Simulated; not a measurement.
What DFT gives for HgSeCl

```
Hg Cl Se
1.0
     6.25279    0.00000    0.00000
     0.00000    4.28562    0.00000
    -0.20314    0.00000    8.74954
Hg Cl Se
2 2 2
Direct
  0.04900 0.25000 0.20200
  0.95100 0.75000 0.79800
  0.73700 0.25000 0.02700
  0.26300 0.75000 0.97300
  0.35100 0.25000 0.36400
  0.64900 0.75000 0.63600
```

The numbers come from plane-wave PAW DFT: PBE, no spin polarisation, 420 eV, 6×8×4 Γ-centred k points, fermi-dirac occupations (width 0.1 eV). Nothing was relaxed.

- Contacts: Hg–Se at 2.33 Å: least valence density 0.76 e/Å³ and ELF 0.53 there. Hg–Cl at 2.45 Å: least valence density 0.53 e/Å³ and ELF 0.31 there. Both are smooth PAW fields, read partly inside the augmentation spheres.
- Stress: The pressure is 0.1 GPa (compression positive), so with the atoms held at these fractions the cell is close to zero pressure; the forces are large, so a full relaxation may end otherwise. The principal stresses -0.7, -0.2, 1.1 GPa differ, so its shape would change too.
- Forces: The largest is on Hg1 (and as large on other atoms): 1.87 eV/Å, components (-1.38, 0.00, -1.26). It makes 175° with the line to a nearest neighbour, Se5 at 2.33 Å, pointing away from it.
- Charges: Bader charges in e: Hg +0.52, Se -0.07, Cl -0.45. In the mean Hg gives up most and Cl takes most.
- Formation energy: 0.05 eV an atom against the elements' usual phases (free molecules for gases, crystals otherwise, with no correction for O₂ or N₂), too near zero to call. Relaxing would lower it.
- Electronic structure: It is a metal, with about 8.3 states/eV a cell as the mean within 0.25 eV of the Fermi level, mostly Se p (89 %).

Origin: a known structure type with other elements, at an estimated volume, so it need not be a known compound. Caveats: many states at the Fermi level without spin polarisation, so a magnetic state may lie lower; atoms or cell far from equilibrium.

Timing: the run behind this (6 atoms in its input) needed 2.1 min on one thread (processor not recorded). The program was a development build.
